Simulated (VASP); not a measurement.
Crystal: TlB.

```
Tl B
1.0
     0.00000    2.91228    2.91228
     2.91228    0.00000    2.91228
     2.91228    2.91228    0.00000
Tl B
1 1
Direct
  0.75000 0.75000 0.75000
  0.00000 0.00000 0.00000
```

The cell was built by a generator and needn't be a form met in nature.

| Item | Value |
| --- | --- |
| Program | VASP 6.6.1 |
| Task | relaxation of cell and atoms |
| Functional | r2SCAN |
| Dispersion | D3(BJ) |
| Potentials or basis | VASP PAW PBE potentials, release 64 (Tl_d, B) |
| Cutoff | 600 eV |
| k mesh | 8 × 8 × 8 |
| Occupations | gaussian, width 0.05 eV |
| Spin | no spin polarisation |

At the start: pressure -8.4 GPa; volume 24.70 Å³/atom.

Q: Where does the relaxation end?

A: Over 4 steps the energy falls by 154.2 meV/atom and the volume is 19.88 Å³/atom (-19.5 %); space group F-43m (No. 216, to 0.05 Å).

The path:
| step | energy change (eV) | largest force (eV/Å) | pressure (GPa) | volume (Å³) |
| --- | --- | --- | --- | --- |
| 1 | 0.0000 | 0.0000 | -8.38 | 49.40 |
| 2 | -0.3044 | 0.0000 | -1.31 | 40.72 |
| 3 | -0.3083 | 0.0000 | -0.24 | 39.93 |
| 4 | -0.3084 | 0.0000 | 0.00 | 39.75 |

Final structure:
```
CELL_PARAMETERS angstrom
0.00000 2.70876 2.70876
2.70876 0.00000 2.70876
2.70876 2.70876 0.00000
ATOMIC_POSITIONS crystal
Tl 0.75000 0.75000 0.75000
B 0.00000 0.00000 0.00000
```

Caveat: the volume moved by over 15 % at a fixed basis, so the end points are rough; the PAW data sets were made with another functional, which shifts forces and pressure a little; pairwise dispersion overbinds metals, which lowers pressure and volume.

Run time: the r2SCAN+D3(BJ) cell relaxation behind this (2 atoms in its input) took 3.8 min of wall time on one MPI rank of Intel Xeon Platinum 8375C (Ice Lake). Launch command: `mpirun -np 1 vasp_std > vasp.out`. The host was shared, so the time is rough.
